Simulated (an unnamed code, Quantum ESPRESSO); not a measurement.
# Band offsets of the CdTe/HgTe(110) superlattice, 5 + 5 layers, a = 6.507 Å, part 2 of 7

Aim: valence and conduction offsets of the CdTe/HgTe(110) superlattice, 5 + 5 layers, a = 6.507 Å from the line-up of mean potentials.

Quantum ESPRESSO 7.5; plane-wave DFT, LDA, GBRV ultrasoft pseudopotentials; cross-check by the unnamed code with PAW datasets.

So far. Step 3 (Self-consistent run of bulk CdTe): The run needed 8 iterations to bring the estimated error under 1e-07 Ry.

### Step 4. Bands along a path of bulk CdTe

The density is frozen and the levels are solved along a path.

a.bands.in reads:

```
&control
  prefix = 'a.bands'
  outdir = './out'
  pseudo_dir = './pseudo'
  calculation = 'bands'
/
&system
  ibrav = 0
  nat = 4
  ntyp = 2
  ecutwfc = 40
  ecutrho = 200
  occupations = 'smearing'
  smearing = 'fd'
  degauss = 0.002
  nbnd = 26
/
&electrons
  conv_thr = 1e-07
  mixing_beta = 0.5
  electron_maxstep = 120
/
ATOMIC_SPECIES
  Cd  112.4140  cd_lda_v1.uspp.F.UPF
  Te  127.6000  te_lda_v1.uspp.F.UPF
CELL_PARAMETERS angstrom
  6.50700000000000 0.00000000000000 0.00000000000000
  0.00000000000000 4.60114382518086 0.00000000000000
  0.00000000000000 0.00000000000000 4.60114382518086
ATOMIC_POSITIONS crystal
  Cd  0.000000000000 0.000000000000 0.000000000000
  Te  0.250000000000 0.500000000000 0.000000000000
  Cd  0.500000000000 0.500000000000 0.500000000000
  Te  0.750000000000 0.000000000000 0.500000000000
K_POINTS crystal_b
6
  0.0000000000 0.0000000000 0.0000000000 20
  1.0000000000 0.0000000000 0.0000000000 1
  0.0000000000 0.0000000000 0.0000000000 20
  0.5000000000 0.0000000000 0.5000000000 1
  0.0000000000 0.0000000000 0.0000000000 20
  0.0000000000 0.5000000000 0.5000000000 1
```

Command:

```sh
$ cp -r out/a.save out/a.bands.save
$ cp out/a.xml out/a.bands.xml
$ OMP_NUM_THREADS=1 mpirun -n 4 pw.x -nk 4 -in a.bands.in > a.bands.out
```

The program printed:

```text
[banner, memory and clock lines left out]
Program PWSCF v.7.5 starts

          URL

     Atomic positions and unit cell read from directory:
     ./out/a.bands.save/

     Found identity + (  0.5000 -0.5000 -0.5000) symmetry
     This is a supercell, fractional translations are disabled
     Message from routine setup:
     using ibrav=0 with symmetry is DISCOURAGED, use correct ibrav instead

     G-vector sticks info

     bravais-lattice index     =            0
     lattice parameter (alat)  =      12.2964  a.u.
     unit-cell volume          =     929.6276 (a.u.)^3
     number of atoms/cell      =            4
     number of atomic types    =            2
     number of electrons       =        36.00
     number of Kohn-Sham states=           26
     kinetic-energy cutoff     =      40.0000  Ry
     charge density cutoff     =     200.0000  Ry
     Exchange-correlation= SLA  PZ   NOGX NOGC
                           (   1   1   0   0   0   0   0)

     celldm(1)=  12.296448  celldm(2)=   0.000000  celldm(3)=   0.000000
     celldm(4)=   0.000000  celldm(5)=   0.000000  celldm(6)=   0.000000

     crystal axes: (cart. coord. in units of alat)
               a(1) = (   1.000000   0.000000   0.000000 )
               a(2) = (   0.000000   0.707107   0.000000 )
               a(3) = (   0.000000   0.000000   0.707107 )

     reciprocal axes: (cart. coord. in units 2 pi/alat)
               b(1) = (  1.000000  0.000000  0.000000 )
               b(2) = (  0.000000  1.414214  0.000000 )
               b(3) = (  0.000000  0.000000  1.414214 )

     PseudoPot. # 1 for Cd read from file:
     ./pseudo/cd_lda_v1.uspp.F.UPF
     Pseudo is Ultrasoft + core correction, Zval = 12.0
     Generated by new atomic code, or converted to UPF format
     Using radial grid of  889 points,  6 beta functions with:
                l(1) =   0
                l(2) =   0
                l(3) =   1
                l(4) =   1
                l(5) =   2
                l(6) =   2
     Q(r) pseudized with  6 coefficients,  rinner =    1.000   1.000   1.000
                                                       1.000   1.000

     PseudoPot. # 2 for Te read from file:
     ./pseudo/te_lda_v1.uspp.F.UPF
     Pseudo is Ultrasoft + core correction, Zval =  6.0
     Generated by new atomic code, or converted to UPF format
     Using radial grid of  891 points,  5 beta functions with:
                l(1) =   0
                l(2) =   0
                l(3) =   1
                l(4) =   1
                l(5) =   2
     Q(r) pseudized with  6 coefficients,  rinner =    1.800   1.800   1.800
                                                       1.800   1.800

     atomic species   valence    mass     pseudopotential
     Cd               12.00   112.41400     Cd( 1.00)
     Te                6.00   127.60000     Te( 1.00)

      8 Sym. Ops. (no inversion) found

   Cartesian axes

     site n.     atom                  positions (alat units)
         1        Cd     tau(   1) = (   0.0000000   0.0000000   0.0000000  )
         2        Te     tau(   2) = (   0.2500000   0.3535534   0.0000000  )
         3        Cd     tau(   3) = (   0.5000000   0.3535534   0.3535534  )
         4        Te     tau(   4) = (   0.7500000   0.0000000   0.3535534  )

     number of k points=    63  Fermi-Dirac smearing, width (Ry)=  0.0020
                       cart. coord. in units 2pi/alat
        k(    1) = (   0.0000000   0.0000000   0.0000000), wk =   0.0317460
        k(    2) = (   0.0500000   0.0000000   0.0000000), wk =   0.0317460
        k(    3) = (   0.1000000   0.0000000   0.0000000), wk =   0.0317460
        k(    4) = (   0.1500000   0.0000000   0.0000000), wk =   0.0317460
        k(    5) = (   0.2000000   0.0000000   0.0000000), wk =   0.0317460
        k(    6) = (   0.2500000   0.0000000   0.0000000), wk =   0.0317460
        k(    7) = (   0.3000000   0.0000000   0.0000000), wk =   0.0317460
        k(    8) = (   0.3500000   0.0000000   0.0000000), wk =   0.0317460
        k(    9) = (   0.4000000   0.0000000   0.0000000), wk =   0.0317460
        k(   10) = (   0.4500000   0.0000000   0.0000000), wk =   0.0317460
        k(   11) = (   0.5000000   0.0000000   0.0000000), wk =   0.0317460
        k(   12) = (   0.5500000   0.0000000   0.0000000), wk =   0.0317460
        k(   13) = (   0.6000000   0.0000000   0.0000000), wk =   0.0317460
        k(   14) = (   0.6500000   0.0000000   0.0000000), wk =   0.0317460
        k(   15) = (   0.7000000   0.0000000   0.0000000), wk =   0.0317460
        k(   16) = (   0.7500000   0.0000000   0.0000000), wk =   0.0317460
        k(   17) = (   0.8000000   0.0000000   0.0000000), wk =   0.0317460
        k(   18) = (   0.8500000   0.0000000   0.0000000), wk =   0.0317460
        k(   19) = (   0.9000000   0.0000000   0.0000000), wk =   0.0317460
        k(   20) = (   0.9500000   0.0000000   0.0000000), wk =   0.0317460
        k(   21) = (   1.0000000   0.0000000   0.0000000), wk =   0.0317460
        k(   22) = (   0.0000000   0.0000000   0.0000000), wk =   0.0317460
        k(   23) = (   0.0250000   0.0000000   0.0353553), wk =   0.0317460
        k(   24) = (   0.0500000   0.0000000   0.0707107), wk =   0.0317460
        k(   25) = (   0.0750000   0.0000000   0.1060660), wk =   0.0317460
        k(   26) = (   0.1000000   0.0000000   0.1414214), wk =   0.0317460
        k(   27) = (   0.1250000   0.0000000   0.1767767), wk =   0.0317460
        k(   28) = (   0.1500000   0.0000000   0.2121320), wk =   0.0317460
        k(   29) = (   0.1750000   0.0000000   0.2474874), wk =   0.0317460
        k(   30) = (   0.2000000   0.0000000   0.2828427), wk =   0.0317460
        k(   31) = (   0.2250000   0.0000000   0.3181981), wk =   0.0317460
        k(   32) = (   0.2500000   0.0000000   0.3535534), wk =   0.0317460
        k(   33) = (   0.2750000   0.0000000   0.3889087), wk =   0.0317460
        k(   34) = (   0.3000000   0.0000000   0.4242641), wk =   0.0317460
        k(   35) = (   0.3250000   0.0000000   0.4596194), wk =   0.0317460
        k(   36) = (   0.3500000   0.0000000   0.4949747), wk =   0.0317460
        k(   37) = (   0.3750000   0.0000000   0.5303301), wk =   0.0317460
        k(   38) = (   0.4000000   0.0000000   0.5656854), wk =   0.0317460
        k(   39) = (   0.4250000   0.0000000   0.6010408), wk =   0.0317460
        k(   40) = (   0.4500000   0.0000000   0.6363961), wk =   0.0317460
        k(   41) = (   0.4750000   0.0000000   0.6717514), wk =   0.0317460
        k(   42) = (   0.5000000   0.0000000   0.7071068), wk =   0.0317460
        k(   43) = (   0.0000000   0.0000000   0.0000000), wk =   0.0317460
[...]
11.1356  11.4705

          k = 0.4000 0.0000 0.5657 (  3977 PWs)   bands (ev):

    -6.1674  -6.1175  -3.4332  -3.4331  -3.4239  -3.4186  -3.2325  -3.2255
    -3.2255  -3.2211  -3.0115  -2.8981   0.3272   0.5663   3.4900   3.7920
     3.9815   3.9816   6.3392   6.7955   9.4804   9.8061   9.8061  10.0672
    11.3251  11.6059

          k = 0.4250 0.0000 0.6010 (  3968 PWs)   bands (ev):

    -6.1509  -6.1225  -3.4312  -3.4312  -3.4261  -3.4230  -3.2282  -3.2242
    -3.2242  -3.2216  -2.9689  -2.9017   0.2921   0.4294   3.6539   3.8460
     3.9549   3.9550   6.3204   6.6048   9.5875   9.7976   9.7976   9.9450
    11.4604  11.6590

          k = 0.4500 0.0000 0.6364 (  3973 PWs)   bands (ev):

    -6.1388  -6.1261  -3.4299  -3.4299  -3.4276  -3.4262  -3.2250  -3.2232
    -3.2232  -3.2220  -2.9354  -2.9043   0.2659   0.3280   3.7919   3.8865
     3.9356   3.9357   6.3064   6.4437   9.6860   9.7900   9.7900   9.8558
    11.5437  11.6481

          k = 0.4750 0.0000 0.6718 (  3984 PWs)   bands (ev):

    -6.1315  -6.1283  -3.4291  -3.4291  -3.4285  -3.4281  -3.2231  -3.2226
    -3.2225  -3.2222  -2.9139  -2.9059   0.2497   0.2654   3.8862   3.9116
     3.9239   3.9240   6.2978   6.3341   9.7570   9.7849   9.7849   9.8014
    11.5866  11.6155

          k = 0.5000 0.0000 0.7071 (  4012 PWs)   bands (ev):

    -6.1290  -6.1290  -3.4290  -3.4289  -3.4288  -3.4287  -3.2226  -3.2225
    -3.2223  -3.2223  -2.9065  -2.9064   0.2442   0.2443   3.9200   3.9200
     3.9201   3.9201   6.2949   6.2949   9.7831   9.7831   9.7831   9.7831
    11.5996  11.5997

          k = 0.0000 0.0000 0.0000 (  4001 PWs)   bands (ev):

    -6.5324  -6.0044  -3.4912  -3.4912  -3.4912  -3.3384  -3.3277  -3.3277
    -3.2346  -3.2346  -3.1976  -2.7822   0.3525   2.8360   2.8360   4.6960
     4.6962   4.6962   5.1644   7.1451   7.2114   9.1744   9.1744   9.1744
    12.0730  13.2466

          k = 0.0000 0.0354 0.0354 (  3979 PWs)   bands (ev):

    -6.5291  -6.0045  -3.4903  -3.4903  -3.4895  -3.3408  -3.3289  -3.3246
    -3.2348  -3.2344  -3.1980  -2.7800   0.3550   2.8239   2.8264   4.5339
     4.6786   4.6788   5.3290   7.1759   7.2402   9.1394   9.1995   9.1996
    12.1260  13.1592

          k = 0.0000 0.0707 0.0707 (  3971 PWs)   bands (ev):

    -6.5194  -6.0046  -3.4875  -3.4875  -3.4844  -3.3449  -3.3322  -3.3184
    -3.2358  -3.2336  -3.1994  -2.7737   0.3621   2.7891   2.7988   4.2522
     4.6277   4.6279   5.6171   7.2672   7.3248   9.0419   9.2736   9.2737
    12.2759  12.9547

          k = 0.0000 0.1061 0.1061 (  3983 PWs)   bands (ev):

    -6.5035  -6.0047  -3.4832  -3.4832  -3.4758  -3.3490  -3.3373  -3.3111
    -3.2373  -3.2325  -3.2016  -2.7640   0.3735   2.7358   2.7569   3.9534
     4.5472   4.5474   5.9247   7.4150   7.4602   8.8994   9.3929   9.3929
    12.4957  12.6892

          k = 0.0000 0.1414 0.1414 (  3999 PWs)   bands (ev):

    -6.4817  -6.0049  -3.4772  -3.4771  -3.4638  -3.3524  -3.3435  -3.3032
    -3.2392  -3.2311  -3.2047  -2.7521   0.3883   2.6704   2.7059   3.6532
     4.4425   4.4427   6.2330   7.6138   7.6388   8.7307   9.5520   9.5521
    12.3863  12.4897

          k = 0.0000 0.1768 0.1768 (  3993 PWs)   bands (ev):

    -6.4545  -6.0051  -3.4695  -3.4695  -3.4480  -3.3553  -3.3501  -3.2949
    -3.2411  -3.2292  -3.2086  -2.7390   0.4052   2.5997   2.6515   3.3560
     4.3194   4.3196   6.5328   7.8510   7.8573   8.5507   9.7452   9.7453
    12.0275  12.0622

          k = 0.0000 0.2121 0.2121 (  3973 PWs)   bands (ev):

    -6.4227  -6.0054  -3.4604  -3.4604  -3.4285  -3.3577  -3.3564  -3.2865
    -3.2427  -3.2269  -3.2131  -2.7261   0.4230   2.5305   2.5991   3.0635
     4.1837   4.1839   6.8155   8.0848   8.1383   8.3705   9.9668   9.9669
    11.5617  11.7328

          k = 0.0000 0.2475 0.2475 (  3967 PWs)   bands (ev):

    -6.3869  -6.0055  -3.4502  -3.4501  -3.4057  -3.3619  -3.3594  -3.2783
    -3.2433  -3.2245  -3.2181  -2.7146   0.4396   2.4692   2.5533   2.7768
     4.0407   4.0409   7.0697   8.1986   8.3242   8.4486  10.2119  10.2120
    11.1057  11.4166

          k = 0.0000 0.2828 0.2828 (  3966 PWs)   bands (ev):

    -6.3482  -6.0057  -3.4388  -3.4388  -3.3808  -3.3662  -3.3607  -3.2710
    -3.2410  -3.2232  -3.2218  -2.7056   0.4533   2.4211   2.4966   2.5179
     3.8949   3.8951   7.2804   8.0432   8.5453   8.7748  10.4763  10.4763
    10.6747  11.1395

          k = 0.0000 0.3182 0.3182 (  3958 PWs)   bands (ev):

    -6.3074  -6.0058  -3.4267  -3.4267  -3.3689  -3.3614  -3.3567  -3.2653
    -3.2327  -3.2273  -3.2190  -2.6999   0.4624   2.2241   2.3905   2.4956
     3.7500   3.7502   7.4261   7.9163   8.7108   9.0823  10.3042  10.7564
    10.7565  10.9398

          k = 0.0000 0.3536 0.3536 (  3960 PWs)   bands (ev):

    -6.2657  -6.0058  -3.4141  -3.4141  -3.3698  -3.3617  -3.3379  -3.2631
    -3.2291  -3.2161  -3.2136  -2.6979   0.4655   1.9603   2.3800   2.4880
     3.6091   3.6093   7.4804   7.8370   8.7743   9.2412  10.1243  10.8649
    11.0494  11.0495

          k = 0.0000 0.3889 0.3889 (  3966 PWs)   bands (ev):

    -6.2240  -6.0058  -3.4012  -3.4012  -3.3689  -3.3614  -3.3275  -3.2653
    -3.2273  -3.2132  -3.1806  -2.6999   0.4624   1.7067   2.3905   2.4956
     3.4750   3.4752   7.4459   7.8010   8.7108   9.0823  10.3041  10.9398
    11.3528  11.3529

          k = 0.0000 0.4243 0.4243 (  3966 PWs)   bands (ev):

    -6.1836  -6.0057  -3.3884  -3.3884  -3.3662  -3.3607  -3.3240  -3.2710
    -3.2232  -3.2103  -3.1356  -2.7056   0.4533   1.4650   2.4211   2.5179
     3.3498   3.3499   7.3730   7.7652   8.5452   8.7748  10.6746  11.1395
    11.5788  11.6644

          k = 0.0000 0.4596 0.4596 (  3954 PWs)   bands (ev):

    -6.1454  -6.0055  -3.3760  -3.3760  -3.3619  -3.3594  -3.3242  -3.2783
    -3.2181  -3.2077  -3.0825  -2.7146   0.4397   1.2377   2.4691   2.5533
     3.2353   3.2355   7.2971   7.7077   8.3242   8.4486  11.1056  11.4167
    11.7778  11.9816

          k = 0.0000 0.4950 0.4950 (  3968 PWs)   bands (ev):

    -6.1104  -6.0054  -3.3644  -3.3644  -3.3577  -3.3564  -3.3263  -3.2865
    -3.2132  -3.2052  -3.0247  -2.7261   0.4230   1.0275   2.5304   2.5991
     3.1331   3.1333   7.2309   7.6310   8.0848   8.1384  11.5617  11.7329
    12.0221  12.3014

          k = 0.0000 0.5303 0.5303 (  3992 PWs)   bands (ev):

    -6.0794  -6.0051  -3.3553  -3.3540  -3.3540  -3.3501  -3.3293  -3.2949
    -3.2086  -3.2030  -2.9655  -2.7390   0.4053   0.8380   2.5996   2.6515
     3.0445   3.0446   7.1790   7.5440   7.8510   7.8573  12.0274  12.0623
    12.2918  12.6195

          k = 0.0000 0.5657 0.5657 (  3994 PWs)   bands (ev):

    -6.0531  -6.0049  -3.3524  -3.3450  -3.3450  -3.3435  -3.3322  -3.3032
    -3.2047  -3.2011  -2.9085  -2.7521   0.3883   0.6733   2.6703   2.7059
     2.9705   2.9707   7.1433   7.4552   7.6139   7.6388  12.3864  12.4896
    12.5670  12.9288

          k = 0.0000 0.6010 0.6010 (  4002 PWs)   bands (ev):

    -6.0321  -6.0047  -3.3489  -3.3377  -3.3376  -3.3372  -3.3348  -3.3111
    -3.2016  -3.1996  -2.8578  -2.7640   0.3736   0.5379   2.7357   2.7569
     2.9121   2.9123   7.1244   7.3713   7.4150   7.4602  12.6892  12.8262
    12.9298  13.2176

          k = 0.0000 0.6364 0.6364 (  3998 PWs)   bands (ev):

    -6.0168  -6.0046  -3.3449  -3.3368  -3.3324  -3.3322  -3.3320  -3.3184
    -3.1994  -3.1985  -2.8173  -2.7737   0.3622   0.4367   2.7889   2.7988
     2.8699   2.8701   7.1218   7.2672   7.2974   7.3248  12.9548  13.0445
    13.3171  13.4655

          k = 0.0000 0.6718 0.6718 (  3990 PWs)   bands (ev):

    -6.0075  -6.0045  -3.3408  -3.3380  -3.3290  -3.3288  -3.3286  -3.3246
    -3.1981  -3.1978  -2.7912  -2.7800   0.3551   0.3739   2.8237   2.8264
     2.8444   2.8446   7.1332   7.1760   7.2390   7.2402  13.1593  13.1934
    13.5989  13.6407

          k = 0.0000 0.7071 0.7071 (  4024 PWs)   bands (ev):

    -6.0044  -6.0044  -3.3385  -3.3383  -3.3279  -3.3277  -3.3277  -3.3276
    -3.1977  -3.1975  -2.7822  -2.7822   0.3526   0.3527   2.8359   2.8359
     2.8360   2.8361   7.1451   7.1451   7.2114   7.2114  13.2467  13.2467
    13.7054  13.7054

     XML data file, pseudopotentials, collected wavefunctions

```

Read from the output:

| Property | Result |
| --- | --- |
| valence top, on the run's zero | 4.696 eV |
| conduction bottom, on the run's zero | 5.164 eV |
| gap by band count | 0.4682 eV |

Band numbers count within the set of bands kept for display; the cell holds two formula units, so the X point along 001 folds onto the zone centre. Electronic bands along the path, in eV, zero at the Fermi level, which the smearing puts inside the gap; v1 is the highest filled band, c1 the lowest empty one:

| point | v4 | v3 | v2 | v1 | c1 | c2 | c3 | c4 |
| --- | --- | --- | --- | --- | --- | --- | --- | --- |
| L | -1.03 | -1.03 | -1.03 | -1.03 | 1.35 | 1.35 | 4.83 | 4.83 |
| halfway | -2.34 | -1.63 | -0.68 | -0.68 | 1.52 | 2.55 | 4.09 | 4.79 |
| Γ | -2.11 | -0.25 | -0.25 | -0.25 | 0.22 | 2.20 | 2.26 | 4.23 |
| halfway | -2.57 | -2.46 | -1.34 | -1.34 | 2.53 | 2.89 | 3.83 | 4.29 |
| X | -2.11 | -2.11 | -2.11 | -2.11 | 2.20 | 2.20 | 2.26 | 2.26 |

### Step 5. Electrostatic potential of bulk CdTe

plot_num = 11 writes the bare and Hartree potential, whose mean serves as the common reference.

a.pot.in reads:

```
&inputpp
  prefix = 'a'
  outdir = './out'
  filplot = 'a.pot.dat'
  plot_num = 11
/
```

Command:

```sh
$ OMP_NUM_THREADS=1 mpirun -n 4 pp.x -in a.pot.in > a.pot.out
```

The program printed:

```text
[banner, memory and clock lines left out]
Program POST-PROC v.7.5 starts

          URL

     ./out/a.save/

     IMPORTANT: XC functional enforced from input :
     Exchange-correlation= PZ
                           (   1   1   0   0   0   0   0)
     Any further DFT definition will be discarded
     Please, verify this is what you really want

     negative rho (up, down):  3.818E-02 0.000E+00

     Calling punch_plot, plot_num =  11
     Writing data to file  a.pot.dat
     Message from routine chdens:
     namelist plot not found or invalid, exiting
```

Electrostatic potential energy of an electron; zero at the Fermi level, which the smearing puts inside the gap. Potential energy, planar mean against z:

z (Å), potential energy, planar mean (eV) and a bar from the least value:
```
     0.00       6.35 ##############################
     0.12       6.17 #############################
     0.23       5.64 ##########################
     0.35       4.81 #####################
     0.46       3.78 ##############
     0.58       2.75 ########
     0.69       1.93 ###
     0.81       1.47 
     0.92       1.43 
     1.04       1.66 #
     1.27       1.66 #
     1.38       1.43 
     1.50       1.47 
     1.61       1.93 ###
     1.73       2.75 ########
     1.84       3.78 ##############
     1.96       4.81 #####################
     2.07       5.64 ##########################
     2.19       6.17 #############################
     2.30       6.35 ##############################
     2.42       6.17 #############################
     2.53       5.64 ##########################
     2.65       4.81 #####################
     2.76       3.78 ##############
     2.88       2.75 ########
     2.99       1.93 ###
     3.11       1.47 
     3.22       1.43 
     3.45       1.82 ##
     3.57       1.66 #
     3.68       1.43 
     3.80       1.47 
     3.91       1.93 ###
     4.03       2.75 ########
     4.14       3.78 ##############
     4.26       4.81 #####################
     4.37       5.64 ##########################
     4.49       6.17 #############################
```

### Step 6. Macroscopic average of bulk CdTe

average.x takes the planar mean and smooths it over a window of one repeat.

a.avg.in reads:

```
1
a.pot.dat
1.0
40
3
8.6949016896
```

Command:

```sh
$ OMP_NUM_THREADS=1 average.x < a.avg.in > a.avg.out
```

The program printed:

```text
[banner, memory and clock lines left out]
Program AVERAGE v.7.5 starts

          URL

     Reading header from file  a.pot.dat
     Reading data from file  a.pot.dat
     Output written to file avg.dat

[...]
```

This step gave:

| Item | Value |
| --- | --- |
| average.x's running mean over the crystal, on the run's own zero | 8.321 eV |
| mean potential by an exact Fourier window over the crystal, on the run's own zero | 8.321 eV |

Electrostatic potential energy of an electron; zero at the Fermi level, which the smearing puts inside the gap; window 4.6011 Å. The potential energy, running mean stays at 3.37 eV for z from 0 to 4.49 Å.

(Part 2 of 7 ends here.)

[Logs are printed without paths, hosts, clocks, repeated set-up lines and the standing remarks that a program may print on its own settings, such as how far it seeks lower states.]

[Hosts, paths, dates, database ids (printed as entryN), source tags and the programs' standing remarks are cut or masked in the printed files.]

[Maps of the electrostatic potential energy from the unnamed code leave out the sawtooth potential of an applied field or a dipole correction, so their vacuum need not be flat; planar profiles and work functions include it.]
